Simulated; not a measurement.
## LaP: from a first guess to the relaxed rocksalt type

First guess:

```xyz
2
Lattice="0.0000 2.7941 2.7941 2.7941 0.0000 2.7941 2.7941 2.7941 0.0000" Properties=species:S:1:pos:R:3 pbc="T T T"
La    0.0000    0.0000    0.0000
P     2.7941    2.7941    2.7941
```

Level of theory: DFT, PBE, PAW with the program's default frozen-core files, scalar-relativistic.

Cell and atoms relax within the symmetry of the start on a 11×11×11 k mesh with 0.08 eV Fermi–Dirac smearing.

The start is built from a prototype, known or not as a phase of this compound; the cutoff is 420 eV.

No spin–orbit coupling, which matters for the heavy atoms here.

Q: What is the pressure of the first guess?

A: 27.3 GPa.

Q: What does it relax to?

A: a = 6.052 Å, b = 6.052 Å, c = 6.052 Å, α = 90.00°, β = 90.00°, γ = 90.00° (conventional cell), 27.71 Å³ per atom:
```xyz
2
Lattice="0.0000 3.0261 3.0261 3.0261 0.0000 3.0261 3.0261 3.0261 0.0000" Properties=species:S:1:pos:R:3 pbc="T T T"
La    0.0000    0.0000    0.0000
P     3.0261    3.0261    3.0261
```

Q: How much energy does the relaxation release?

A: 415 meV/atom.

Run time: the run behind this (2 atoms in its input) needed 16 s of wall time on one thread of Arm Neoverse V1. Command: `dft run input.yaml --threads 1 --pin off --max-ram 2048MiB --backend cpu --events-out ev --progress --plain --runs-dir out`. The host was shared with other jobs. The program was a development build.
